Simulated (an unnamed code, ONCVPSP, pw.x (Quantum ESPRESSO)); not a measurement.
**B: does the ONCV potential hold in the solid?**

```
Element                 : boron
Generator               : ONCVPSP 4.0.1.1 (patched build)
Type                    : optimised norm-conserving Vanderbilt (ONCV)
Functional              : PBEsol
Relativity              : scalar-relativistic
Frozen core             : [He]
Valence charge          : 3
Reference configuration : 2s2 2p1
Partial waves           : 2s: rc 1.74 bohr, ncon 5, nbas 9, qcut 4.9 1/bohr, local; 2p: rc 5.08 bohr, ncon 3, nbas 8, qcut 3.3 1/bohr, 2 projectors, debl 2.6 Ha; d scattering state at 0.45 Ha: rc 4.18 bohr, ncon 4, nbas 7, qcut 3.5 1/bohr, 2 projectors, debl 1.8 Ha
Local potential         : the s channel
Core correction         : none
```

Atomic tests: cutoffs needed: 9.6 Ha and 19 Ha (the cutoffs (Ha) at which the residual kinetic energy of the hardest occupied pseudo-wave falls to 1 and 0.1 mHa per electron); ghost test: no bound ghost flagged; GHOST(+) flagged for p at 112.6 eV; largest excitation error: +1257 meV (all-electron minus pseudo) for 2s1 2p0, out of 4 test configurations.

Crystal test: bcc B in pw.x 7.5, no spin, 18³ k-points, Fermi–Dirac smearing 0.01 Ry, cutoffs 45/180 Ry. The reference is all-electron LAPW (unnamed code) with the same functional, mesh and smearing; V0 and B0 come from Birch–Murnaghan fits to the pressures at five volumes. Errors are pseudo minus all-electron; Δ is the rms difference of the E(V) curves that follow from these fits, minima aligned, over ±6 % about the mean V0. Mesh and smearing are coarse, so the numbers serve the comparison and aren't converged zero-temperature values; the lattice is a test structure that the element need not adopt.

```csv
V (Å³/atom),P all-electron (GPa),P pseudo (GPa)
5.793,12.35,1338.33
5.946,5.20,1134.17
6.098,-1.07,943.17
6.250,-6.52,780.04
6.403,-11.24,657.34
```

All-electron: a0 = 2.298 Å (V0 = 6.07 Å³/atom), B0 = 237.8 GPa.

Pseudopotential: converged, but broken (pressure over 100 GPa off). The pressure does not cross zero within the volumes sampled, so no fit is given. The largest radius (5.08 bohr) exceeds half the bond length (1.88 bohr), so the spheres overlap, which is one possible source of error among others. A pressure error of this size marks a broken potential; the numbers have no physical meaning.

**Question.** At the middle volume, how do free energy and pressure move when the wave cutoff is lowered (ecutrho kept at four times it)?

**Answer.**

```
cutoff (Ry)  shift of F (meV/atom)  shift of P (GPa)
         20                 +110.8             +1.12
         27                  +31.6             -0.81
         36                   +5.0             -0.27
```

Input at the middle volume:

```
&control
  calculation='scf', prefix='x', pseudo_dir='./', outdir='./tmp', tstress=.true., disk_io='low'
/
&system
  ibrav=0, nat=1, ntyp=1, ecutwfc=45, ecutrho=180, nbnd=8,
  occupations='smearing', smearing='fd', degauss=0.01
/
&electrons
  conv_thr=1e-09, mixing_beta=0.4, electron_maxstep=70
/
ATOMIC_SPECIES
B 1.0 B.UPF
CELL_PARAMETERS angstrom
  -1.15091295 1.15091295 1.15091295
  1.15091295 -1.15091295 1.15091295
  1.15091295 1.15091295 -1.15091295
ATOMIC_POSITIONS crystal
B 0.0000 0.0000 0.0000
K_POINTS automatic
18 18 18 0 0 0
```

```bash
pw.x < B.scf.in > B.scf.out
```

Lines of the output:

```
Message from routine setup:
     using ibrav=0 with symmetry is DISCOURAGED, use correct ibrav instead
     lattice parameter (alat)  =       3.7671  a.u.
     unit-cell volume          =      41.1513 (a.u.)^3
     number of electrons       =         3.00
     number of Kohn-Sham states=            8
     kinetic-energy cutoff     =      45.0000  Ry
     charge density cutoff     =     180.0000  Ry
     scf convergence threshold =      1.0E-09
     Exchange-correlation= PBESOL
     number of k points=   195  Fermi-Dirac smearing, width (Ry)=  0.0100
     iteration #  1     ecut=    45.00 Ry     beta= 0.40
     total energy              =      -3.84609698 Ry
     estimated scf accuracy    <       0.03308136 Ry
     iteration #  2     ecut=    45.00 Ry     beta= 0.40
     total energy              =      -3.84292047 Ry
     estimated scf accuracy    <       0.01113036 Ry
     iteration #  3     ecut=    45.00 Ry     beta= 0.40
     total energy              =      -3.84308071 Ry
     estimated scf accuracy    <       0.00000057 Ry
     iteration #  4     ecut=    45.00 Ry     beta= 0.40
     total energy              =      -3.84308192 Ry
     estimated scf accuracy    <       0.00000011 Ry
     iteration #  5     ecut=    45.00 Ry     beta= 0.40
     total energy              =      -3.84308194 Ry
     estimated scf accuracy    <          1.1E-09 Ry
     iteration #  6     ecut=    45.00 Ry     beta= 0.40
     the Fermi energy is    31.3417 ev
!    total energy              =      -3.84308194 Ry
     estimated scf accuracy    <          1.1E-10 Ry
     smearing contrib. (-TS)   =      -0.00046500 Ry
     The total energy is F=E-TS. E is the sum of the following terms:
     one-electron contribution =       5.83962147 Ry
     hartree contribution      =       0.01621235 Ry
     xc contribution           =      -2.16869154 Ry
     ewald contribution        =      -7.52975921 Ry
     convergence has been achieved in   6 iterations
          total   stress  (Ry/bohr**3)                   (kbar)     P=     9431.67
```

The run at the middle volume (195 k-points, 6 iterations) took about 7.6 s on one core of a shared host (Neoverse-N1, 64 threads, 124 GiB, load 56).
